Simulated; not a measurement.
A relaxed cell of Zn2SnO4 is given with its symmetry left out. The cell was found from a proposed guess, not taken from experiment.

All numbers below come from an electronic-structure code, DFT PBE, scalar-relativistic, plane waves, PAW. Cutoff 420 eV, Γ-centred mesh, Gaussian smearing, no spin polarisation.

```yaml
crystal:
  lattice:
    - [3.06975, -4.44906, 0.00000]
    - [3.06975, 4.44906, 0.00000]
    - [0.00000, 0.00000, 3.14204]
  atoms:
    - { symbol: Zn, position: [0.50000, 0.00000, 0.50000] }
    - { symbol: Zn, position: [0.00000, 0.50000, 0.50000] }
    - { symbol: Sn, position: [0.00000, 0.00000, 0.00000] }
    - { symbol: O, position: [0.77423, 0.77423, 0.50000] }
    - { symbol: O, position: [0.22577, 0.22577, 0.50000] }
    - { symbol: O, position: [0.76634, 0.23366, 0.00000] }
    - { symbol: O, position: [0.23366, 0.76634, 0.00000] }
```

Energies over the elements count from the elements' standard structures at the same level (O₂ as a molecule), with no fitted energy shifts. The references include grey tin.

Q: What space group does it have?

A: Cmmm (No. 65). Conventional cell: a = 6.140 Å, b = 8.898 Å, c = 3.142 Å. Zn is surrounded by 6 O at 2.20–2.23 Å; Sn has 6 O at 2.08–2.10 Å; O on a site of symmetry 2mm has 2 Sn at 2.10 Å and 2 Zn at 2.23 Å; around O on a site of symmetry m2m lie 1 Sn at 2.08 Å and 4 Zn at 2.20 Å.

Q: How far does it lie from the elements in energy?

A: −1.342 eV/atom.

Q: Is it a metal?

A: No, the gap on the 6×6×8 mesh is 1.19 eV.

The last run used a 6×6×8 mesh (in the run's order of axes) for its 7-atom cell and Gaussian smearing of 0.02 eV. Kohn–Sham gaps at this level usually fall short of measured ones. A structure relaxed within its symmetry needn't be a true minimum. Another cell of the same search, in Imma, lies 144 meV/atom lower, so this cell isn't the stable form at this level.

Run times: 3 of the runs behind this (PBE cell relaxation; inputs of 7 to 14 atoms) took 33 s to 11 min of wall time each, on one thread of Intel Xeon at 2.5 GHz (Skylake/Cascade Lake). Launch command: `dft run input.yaml --threads 1 --pin off --max-ram 2560MiB --backend cpu --events-out ev --progress --plain --runs-dir out`. The hosts were shared with other jobs. The program was a development build.
